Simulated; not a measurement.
Surface calculation: rocksalt YbN (100), 3 layers

The slab is cut from the rocksalt crystal, which needn't be the stable phase, as relaxed on PAW files (13.24 Å³/atom), with 16 Å of vacuum and a dipole correction:

```yaml
crystal:
  lattice:
    - [3.34541, 0.00000, 0.00000]
    - [0.00000, 3.34541, 0.00000]
    - [0.00000, 0.00000, 20.73110]
  atoms:
    - { symbol: Yb, position: [0.25000, 0.25000, 0.38589] }
    - { symbol: N, position: [0.75000, 0.75000, 0.38589] }
    - { symbol: Yb, position: [0.75000, 0.75000, 0.50000] }
    - { symbol: N, position: [0.25000, 0.25000, 0.50000] }
    - { symbol: Yb, position: [0.25000, 0.25000, 0.61411] }
    - { symbol: N, position: [0.75000, 0.75000, 0.61411] }
```

Computed with an electronic-structure code; functional PBEsol, scalar-relativistic. Settings: a Γ-centred 11×11×1 k mesh, Fermi–Dirac smearing of 0.1 eV, no spin polarisation. Methods: LAPW: all electrons, basis error target 1 meV/atom; PAW: frozen-core files, cutoff 420 eV.

The bulk energy comes from a cell in the slab's orientation on a 11×11×8 mesh. The surface energy is (E(slab) − N·E(bulk))/2A at zero smearing, the mean of both faces; thin slabs carry quantum-size effects.

The open f shell is treated without a Hubbard term, so these are results of the method, and the state needn't be the lowest. Spin–orbit coupling is left out, which matters for the heavy atoms. The PAW files were made under PBE.

As cut, the LAPW slab lies 1.728 eV above 6 atoms of bulk. What surface energy is that?

Over two faces of 11.19 Å² it is 77.2 meV/Å², and times 16.02 J/m² per eV/Å² that gives γ = 1.237 J/m².

What do relaxation and the other method give, and what work function comes out?



```tsv
method	γ as cut (J/m²)	γ relaxed (J/m²)	Φ as cut (eV)	Φ relaxed (eV)
LAPW	1.237	1.204	3.55	3.34
PAW	1.237	1.204	3.55	3.34
```

How do the spacings between the planes relax?

From the bottom face up: d12 -2.1 % of 2.366 Å, d23 -2.1 % of 2.366 Å. The outer plane rumples by 0.058 Å.

What changes if the vacuum is set to 11 Å?

LAPW then gives: no gap, work function 3.33 eV; PAW: no gap, work function 3.33 eV. The program warns that the vacuum is too thin.

Cost: 8 timed runs behind this (inputs of 4 to 6 atoms) took 7.3 s to 3.5 min of wall time each (median 71 s), on 3 threads of Intel Xeon Platinum 8259CL (Skylake/Cascade Lake). Launch command: `dft run input.yaml --threads 3 --pin off --max-ram 9216MiB --backend cpu --events-out ev --progress --plain --runs-dir out`. The hosts were shared with other jobs. The program was a development build.
